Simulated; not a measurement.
**6 guesses for AlB2As3 and where they end**

Computed with DFT PBE, scalar-relativistic, plane waves, PAW. All cells share a 420 eV cutoff and Γ-centred k meshes spaced at most about 0.3 Å⁻¹ (about 0.25 or finer for metals, 2π included). No spin polarisation in the final relaxations.

Each guess was relaxed in cell and atoms at zero pressure, within the symmetry of its start. All energies are static (0 K, no zero-point motion). Coordination counts As or B atoms around Al (for each partner element, those within 1.25 times its shortest distance or 1.15 times the sum of covalent radii, where it is the nearest in units of that sum or under 1.3; a plus sign parts groups by distance over the sum of covalent radii; the shortest distance is added where it exceeds 1.18 times the sum of covalent radii).

```csv
guess,made from,start group,V start (Å³/atom),end group,V end (Å³/atom),coordination at the end,gap on mesh (eV),E over the lowest end (meV/atom)
1,TbCo2Ni3 type,Cmmm,18.1,Cmmm,16.0,Al 8,0,0
2,random cell,P4/mmm,19.0,P4/mmm,19.2,Al 6,0,664
3,InSn2Te3 type,P-3m1,17.5,P-3m1,14.9,Al 6 from 2.9 Å,0,37
4,YbB2Ir3 type,P6/mmm,16.9,P6/mmm,15.7,Al 12 from 3.3 Å,0,417
5,random cell,I4/mmm,19.3,?,?,?,?,?
6,random cell,P6/mmm,17.7,P6/mmm,25.7,Al 2+6,0,665
```

Guess 5 as it starts:

```
Al B As
1.0
    -2.88493    2.88493    3.47462
     2.88493   -2.88493    3.47462
     2.88493    2.88493   -3.47462
Al B As
1 2 3
Cartesian
  0.0000 0.0000 0.0000
  0.0000 2.8849 0.0000
  2.8849 0.0000 0.0000
  0.0000 2.8849 1.7373
  2.8849 0.0000 1.7373
  0.0000 0.0000 3.4746
```

Question: Fill in the missing row: what does this guess relax into, and where does it rank?

Answer: It ends in space group I4/mmm (No. 139), with a = 4.529 Å, c = 8.809 Å, 15.1 Å³/atom and no gap. It lies 215 meV/atom over the lowest end, above guess 3 and below guess 4. Counting As or B atoms around Al, this end has Al 4 and the lowest (guess 1) has Al 8. The lowest (guess 1) holds B–B chains (shortest 1.64 Å); in this end the shortest B–B distance is 3.20 Å.

```
Al B As
1.0
    -2.26468    2.26468    4.40457
     2.26468   -2.26468    4.40457
     2.26468    2.26468   -4.40457
Al B As
1 2 3
Direct
  0.00000 0.00000 0.00000
  0.50000 0.00000 0.50000
  0.00000 0.50000 0.50000
  0.75000 0.25000 0.50000
  0.25000 0.75000 0.50000
  0.50000 0.50000 0.00000
```

The zero of energy is the elements' standard structures at the same level; no fitted shifts are applied.

Question: Is the lowest end bound against the elements?

Answer: No: its formation energy is +0.48 eV/atom. The separate elements lie lower, so it is unstable against them.

The k mesh leaves some 4 meV/atom of noise in the energy of each metallic cell. No dispersion correction is applied, so the spacing and binding between layers, chains or molecules are poorly described (Cmmm), and this can change margins and order among such cells. The reference form of As is held partly by dispersion forces, which this level lacks. Cells relaxed within their symmetry can be saddle points. A lower structure may well exist outside this small set. Some structure types and database cells were kept out of the candidates from the start, so a known form may be missing.

Run times: 6 of the runs behind this (PBE cell relaxation; inputs of 6 atoms) needed 38 s to 4.9 min of wall time each (median 1.9 min), on one thread of Arm Neoverse V1. Launch command: `dft run input.yaml --threads 1 --pin off --max-ram 2560MiB --backend cpu --events-out ev --progress --plain --runs-dir out`. The hosts were shared, so the times are rough. The program was a development build.
